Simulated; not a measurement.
input.yaml

```yaml
crystal:
  lattice:
    - [3.6107499447, 0.0, 0.0]
    - [-1.8053749724, 3.1270011789, 0.0]
    - [0.0, 0.0, 11.8220323248]
  atoms:
    - { symbol: Pr, position: [0.0, 1.0, 1.0], spin: 2.516 }
    - { symbol: Pr, position: [0.0, 1.0, 0.5], spin: 2.516 }
    - { symbol: Pr, position: [0.3333333333, 0.6666666667, 0.75], spin: 2.5 }
    - { symbol: Pr, position: [0.6666666667, 0.3333333333, 0.25], spin: 2.5 }
hamiltonian:
  xc: rpbe
  pseudopotentials:
    kind: paw
    paw:
      Pr: "pseudopotentials/Pr.paw"
basis:
  ecutwfc: 420
  fft_grid_basis: typed
kpoints:
  mp_grid: { grid: [13, 13, 4], shift: [0, 0, 0] }
magnetization:
  spin_polarized: true
scf:
  occupations: { method: fermi_dirac, width: 0.05 }
output:
  stress: true
```

Terminal output

```
band count auto-derived: 59 (N_el = 52.0; filled up to band 26; 38 by the electrons, moments and atoms)
Engine: dft, x86_64-unknown-linux-gnu
Pseudopotentials: kind: paw
Pseudopotential: Pr, paw, valence charge 13, recommended cutoff 420 eV (normal) 
Functional definition: RPBE
  parameter kappa = 0.804
  parameter beta = 0.06672455060314922
  exchange = rpbe_x(kappa = kappa, mu = beta*pi^2/3)
  correlation = pbe_c(beta = beta)
Crystal: 4 atoms, lattice volume = 133.480 Å³
Basis set: ecut = 420 eV, 2583 PW (Γ)
Bands: 59, of which v1, the nominal top of the filled ones, is band 26 counted from 1 (25 counted from 0)
Symmetry: 24 space group operations
Space group: P63/mmc (ITA 194), of the structure as read, at distance tolerance 5.1e-5 Å
Magnetic group: BNS 194.263 (UNI 1493), of the structure as read, at distance tolerance 5.1e-5 Å
k-points: 63 of 676
Non-local potential: Pr, projectors of the file, l = 0: 3, l = 1: 2, l = 2: 2, l = 3: 3
PAW form: soft (Blöchl's): semilocal exchange-correlation on the pseudo side does not see the compensation charge
PAW frozen core: Pr, regenerated for the run's functional, and the local potential with it (the file was generated under x = pbe(κ = 0.804, μ = 0.2195149727645171), c = pbe(β = 0.06672455060314922))
PAW one-centre angular grid: Pr, 590 points (default); XC on 64 Gauss nodes
Initial density: superposition of atomic densities (chi_scale 0.1, normalization cell)
Starting moments: Σ|m| = 10.032 μB on 4 of 4 sites
Initial wavefunctions: pseudopotential atomic-orbital guess
Functional: x = rpbe, c = pbe(β = 0.06672455060314922)
iter 1 solved again at ethr=9.71e-4 eV; its pass at ethr=3.10e-3 eV (dr2=5.05e-1 eV) is discarded
SCF iter   1: F=—  HF=-27775.614786 eV  |F-HF|=—  |Δ(HF+E_count)|=         —  Δρ=3.43e-2 (↑3.05e-2 ↓3.43e-2)  dr2=5.12e-1  dr2_m=1.18e0  M=9.531 μB ∫|m|=9.531 μB  β_m=0.30  ethr=9.71e-4  ⟨swp⟩=1.1  Hψ=33407  notcnv=0
Mixer restart at iter 1: flushing history
spin=Collinear: Kerker preconditioning applied to the charge; magnetization (m = ρ↑ − ρ↓) channel mixes plain (no charge-response kernel on spin).
SCF iter   2: F=—  HF=-27776.193515 eV  |F-HF|=—  |Δ(HF+E_count)|=         —  Δρ=2.48e-2 (↑2.30e-2 ↓2.48e-2)  dr2=1.45e-1  dr2_m=6.67e-1  M=9.691 μB ∫|m|=9.691 μB  β_m=0.30  ethr=9.71e-4  ⟨swp⟩=2.0  Hψ=13433  notcnv=0
...
SCF iter   5: F=—  HF=-27777.678434 eV  |F-HF|=—  |Δ(HF+E_count)|=   6.31e-4  Δρ=4.80e-4 (↑4.80e-4 ↓3.45e-5)  dr2=6.27e-4  dr2_m=6.60e-5  M=10.536 μB ∫|m|=10.536 μB  ethr=1.92e-6  ⟨swp⟩=1.0  Hψ=35909  notcnv=0
SCF iter   6: F=—  HF=-27777.678440 eV  |F-HF|=—  |Δ(HF+E_count)|=   6.77e-6  Δρ=4.08e-5 (↑4.08e-5 ↓5.44e-6)  dr2=3.76e-6  dr2_m=4.89e-7  M=10.529 μB ∫|m|=10.529 μB  ethr=1.73e-6  ⟨swp⟩=1.0  Hψ=35898  notcnv=0
SCF iter   7: F=—  HF=-27777.678441 eV  |F-HF|=—  |Δ(HF+E_count)|=   7.47e-7  Δρ=8.57e-6 (↑8.57e-6 ↓1.13e-6)  dr2=1.34e-7  dr2_m=2.28e-8  M=10.527 μB ∫|m|=10.527 μB  ethr=1.11e-8  ⟨swp⟩=1.0  Hψ=35872  notcnv=0
SCF iter   8: F=—  HF=-27777.678441 eV  |F-HF|=—  |Δ(HF+E_count)|=   2.73e-8  Δρ=8.32e-6 (↑8.32e-6 ↓2.75e-7)  dr2=1.47e-7  dr2_m=2.12e-8  M=10.527 μB ∫|m|=10.527 μB  ethr=4.19e-10  ⟨swp⟩=1.0  Hψ=38746  notcnv=0
SCF iter   9: F=-27777.678441 eV  HF=-27777.678441 eV  |F-HF|=3.53e-10  |Δ(HF+E_count)|=  2.04e-10  Δρ=2.44e-7 (↑2.44e-7 ↓1.64e-7)  dr2=4.29e-10  dr2_m=1.31e-11  M=10.527 μB ∫|m|=10.527 μB  ethr=1.92e-10  ⟨swp⟩=1.0  Hψ=35868  notcnv=0
SCF iter  10: F=-27777.678441 eV  HF=-27777.678441 eV  |F-HF|=3.53e-10  |Δ(HF+E_count)|=  7.28e-12  Δρ=2.48e-7 (↑2.48e-7 ↓1.65e-7)  dr2=4.28e-10  dr2_m=1.37e-11  M=10.527 μB ∫|m|=10.527 μB  ethr=1.00e-12  ⟨swp⟩=1.2  Hψ=44216  notcnv=0
SCF 2 converged in 10 iterations: F = -27777.678441 eV  dr2 = 4.28e-10
iter 1 solved again at ethr=1.00e-12 eV; its pass at ethr=3.10e-3 eV (dr2=4.05e-10 eV) is discarded
SCF iter   1: F=—  HF=-27777.678441 eV  |F-HF|=—  |Δ(HF+E_count)|=         —  Δρ=2.49e-7 (↑2.49e-7 ↓1.66e-7)  dr2=4.30e-10  dr2_m=1.37e-11  M=10.527 μB ∫|m|=10.527 μB  β_m=0.30  ethr=1.00e-12  ⟨swp⟩=4.4  Hψ=82757  notcnv=0
spin=Collinear: Kerker preconditioning applied to the charge; magnetization (m = ρ↑ − ρ↓) channel mixes plain (no charge-response kernel on spin).
SCF iter   2: F=-27777.678441 eV  HF=-27777.678441 eV  |F-HF|=6.50e-9  |Δ(HF+E_count)|=  3.27e-11  Δρ=1.92e-6 (↑1.92e-6 ↓1.23e-7)  dr2=6.63e-9  dr2_m=1.14e-9  M=10.527 μB ∫|m|=10.527 μB  ethr=1.00e-12  ⟨swp⟩=3.9  Hψ=30640  notcnv=0
SCF 3 converged in 2 iterations: F = -27777.678441 eV  dr2 = 6.63e-9
Symmetry: 2 space group operations
k-points: 189 of 676 (time reversal used)
iter 1 solved again at ethr=1.29e-11 eV; its pass at ethr=1.92e-6 eV (dr2=6.73e-9 eV) is discarded
SCF iter   1: F=—  HF=-27777.678441 eV  |F-HF|=—  |Δ(HF+E_count)|=         —  Δρ=1.92e-6 (↑1.92e-6 ↓1.13e-7)  dr2=6.73e-9  dr2_m=1.14e-9  M=10.527 μB ∫|m|=10.527 μB  ethr=1.29e-11  ⟨swp⟩=1.0  Hψ=101728  notcnv=0
spin=Collinear: Kerker preconditioning applied to the charge; magnetization (m = ρ↑ − ρ↓) channel mixes plain (no charge-response kernel on spin).
SCF iter   2: F=—  HF=-27777.682836 eV  |F-HF|=—  |Δ(HF+E_count)|=   4.39e-3  Δρ=7.31e-3 (↑7.31e-3 ↓2.49e-4)  dr2=1.69e-1  dr2_m=1.61e-2  M=10.503 μB ∫|m|=10.503 μB  ethr=1.92e-6  ⟨swp⟩=1.0  Hψ=84374  notcnv=0
SCF iter   3: F=—  HF=-27777.722228 eV  |F-HF|=—  |Δ(HF+E_count)|=   3.94e-2  Δρ=3.47e-2 (↑3.47e-2 ↓1.04e-3)  dr2=2.69e0  dr2_m=3.61e-1  M=10.545 μB ∫|m|=10.545 μB  ethr=1.92e-6  ⟨swp⟩=1.0  Hψ=65724  notcnv=0
SCF iter   4: F=—  HF=-27777.688589 eV  |F-HF|=—  |Δ(HF+E_count)|=   3.36e-2  Δρ=1.03e-3 (↑1.03e-3 ↓1.99e-4)  dr2=3.65e-3  dr2_m=3.13e-4  M=10.524 μB ∫|m|=10.524 μB  ethr=1.92e-6  ⟨swp⟩=1.0  Hψ=65069  notcnv=0
SCF iter   5: F=—  HF=-27777.693076 eV  |F-HF|=—  |Δ(HF+E_count)|=   4.49e-3  Δρ=1.31e-3 (↑1.31e-3 ↓5.25e-5)  dr2=3.11e-3  dr2_m=5.21e-4  M=10.544 μB ∫|m|=10.544 μB  ethr=1.92e-6  ⟨swp⟩=1.0  Hψ=59418  notcnv=0
SCF iter   6: F=—  HF=-27777.693241 eV  |F-HF|=—  |Δ(HF+E_count)|=   1.65e-4  Δρ=3.54e-4 (↑3.54e-4 ↓1.93e-5)  dr2=3.78e-4  dr2_m=3.87e-5  M=10.539 μB ∫|m|=10.539 μB  ethr=1.92e-6  ⟨swp⟩=1.0  Hψ=46116  notcnv=0
SCF iter   7: F=—  HF=-27777.693329 eV  |F-HF|=—  |Δ(HF+E_count)|=   8.81e-5  Δρ=3.05e-4 (↑3.05e-4 ↓2.05e-5)  dr2=1.69e-4  dr2_m=2.78e-5  M=10.532 μB ∫|m|=10.532 μB  ethr=1.02e-6  ⟨swp⟩=1.0  Hψ=46116  notcnv=0
SCF iter   8: F=—  HF=-27777.693354 eV  |F-HF|=—  |Δ(HF+E_count)|=   2.43e-5  Δρ=1.22e-4 (↑1.22e-4 ↓1.66e-5)  dr2=4.47e-5  dr2_m=4.49e-6  M=10.532 μB ∫|m|=10.532 μB  ethr=5.40e-7  ⟨swp⟩=1.0  Hψ=46116  notcnv=0
SCF iter   9: F=—  HF=-27777.693377 eV  |F-HF|=—  |Δ(HF+E_count)|=   2.35e-5  Δρ=5.29e-4 (↑5.29e-4 ↓1.28e-5)  dr2=7.42e-4  dr2_m=8.39e-5  M=10.535 μB ∫|m|=10.535 μB  ethr=1.20e-7  ⟨swp⟩=1.0  Hψ=46116  notcnv=0
```

The run was cut off at its time limit.

The f occupation was not exhaustively searched.

Time and hardware: the RPBE equation of state behind this (4 atoms in its input) was stopped at its time limit after 14 min of wall time on 4 threads (processor not recorded). The program was a development build.
